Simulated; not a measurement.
# Notes on TiIrO3

```yaml
crystal:
  lattice:
    - [2.35072, -4.53210, 0.00000]
    - [0.00000, 2.87569, -4.21856]
    - [3.19349, 4.53210, 0.00000]
  atoms:
    - { symbol: O, position: [0.49000, 0.72000, 0.64000] }
    - { symbol: O, position: [0.28000, 0.13000, 0.64000] }
    - { symbol: O, position: [0.87000, 0.51000, 0.64000] }
    - { symbol: O, position: [0.51000, 0.28000, 0.36000] }
    - { symbol: O, position: [0.72000, 0.87000, 0.36000] }
    - { symbol: O, position: [0.13000, 0.49000, 0.36000] }
    - { symbol: Ti, position: [0.15100, 0.84900, 0.45300] }
    - { symbol: Ti, position: [0.84900, 0.15100, 0.54700] }
    - { symbol: Ir, position: [0.35000, 0.65000, 0.05000] }
    - { symbol: Ir, position: [0.65000, 0.35000, 0.95000] }
```

Method: PBE, no spin polarisation; PAW, plane waves to 420 eV, 6×6×6 Γ-centred mesh, fermi-dirac occupations (width 0.1 eV), atoms fixed.

Question: What is the formation energy?

Answer: -0.57 eV an atom against the elements' usual phases (free molecules for gases, crystals otherwise, with no correction for O₂ or N₂), so it is bound against them; other compounds may still compete. Relaxing would lower it.

Question: Where is the largest force?

Answer: The largest is on O1 (and as large on other atoms): 6.00 eV/Å, components (5.23, 2.93, -0.33). It makes 111° with the line to a nearest neighbour, Ti7 at 1.83 Å.

Question: Metal or insulator?

Answer: It is a metal, with about 8.3 states/eV a cell as the mean within 0.25 eV of the Fermi level, mostly Ir d (60 %), O p (22 %) and Ti d (12 %).

Question: Which element gives electrons and which takes them?

Answer: Bader charges in e: Ti +2.05, Ir +0.78, O -0.95. In the mean Ti gives up most and O takes most.

Question: Describe some of the short contacts.

Answer: O–Ti at 1.83 Å: least valence density 0.96 e/Å³ and ELF 0.23 there. O–O at 2.01 Å: least valence density 0.46 e/Å³ and ELF 0.13 there. O–Ir at 2.11 Å: least valence density 0.68 e/Å³ and ELF 0.22 there. Both are smooth PAW fields, read partly inside the augmentation spheres.

Origin: a known structure type with other elements, at an estimated volume, so it need not be a known compound. Caveats: many states at the Fermi level without spin polarisation, so a magnetic state may lie lower; correlation that this level lacks may open a gap in such a compound; atoms or cell far from equilibrium.

Time and hardware: the run behind this (10 atoms in its input) took 94 s of wall time on one thread (processor not recorded). The program was a development build.
